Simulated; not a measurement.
Cu Kα1 powder pattern (kinematic, no thermal factors).
2θ (°) (relative intensity): 14.77 (2), 19.40 (4), 24.47 (6), 27.37 (77), 27.77 (71), 31.59 (1), 35.81 (100), 39.38 (26), 40.90 (2), 41.18 (9), 42.28 (1), 43.99 (4), 46.66 (1), 47.17 (1), 53.80 (1), 54.04 (49), 54.50 (45), 56.47 (12), 57.36 (12), 61.90 (11), 64.08 (9), 64.69 (10), 68.95 (10), 69.09 (29), 69.15 (10), 75.88 (9), 79.02 (1), 81.98 (8), 83.10 (8), 84.74 (6), 88.66 (6), 89.40 (6)

The pattern is computed from a structure relaxed with DFT PBE, scalar-relativistic, plane waves, PAW. No spin polarisation. Its elements are Ge, O, Sn.

Task: Give the structure.

Result: SnGe3O8.
Space group Cmmm (No. 65). a = 6.420 Å, b = 6.513 Å, c = 5.991 Å, α = 90.00°, β = 90.00°, γ = 90.00°
```
atom  site  symmetry       x       y       z
  Sn    2c       mmm  0.5000  0.0000  0.5000
  Ge    4k       mm2  0.0000  0.0000  0.7567
  Ge    2b       mmm  0.5000  0.0000  0.0000
   O    8o       .m. 0.6991  0.0000  0.7660
   O    4i       m2m  0.5000  0.6933  0.0000
   O    4j       m2m  0.5000  0.6813  0.5000
```

A pattern alone doesn't exclude other cells with like lines; this is the one computed.

The structure comes from a generated guess; another structure or a mixture of phases may lie lower.

Wall-clock times with 12 atoms in the input, where recorded: PBE cell relaxation, 2.4 min; PBE single point, 4 min. They ran on one thread of Intel Xeon at 2.5 GHz (Skylake/Cascade Lake). Each time covers all that its run computed. The hosts were shared with other jobs. The program was a development build.
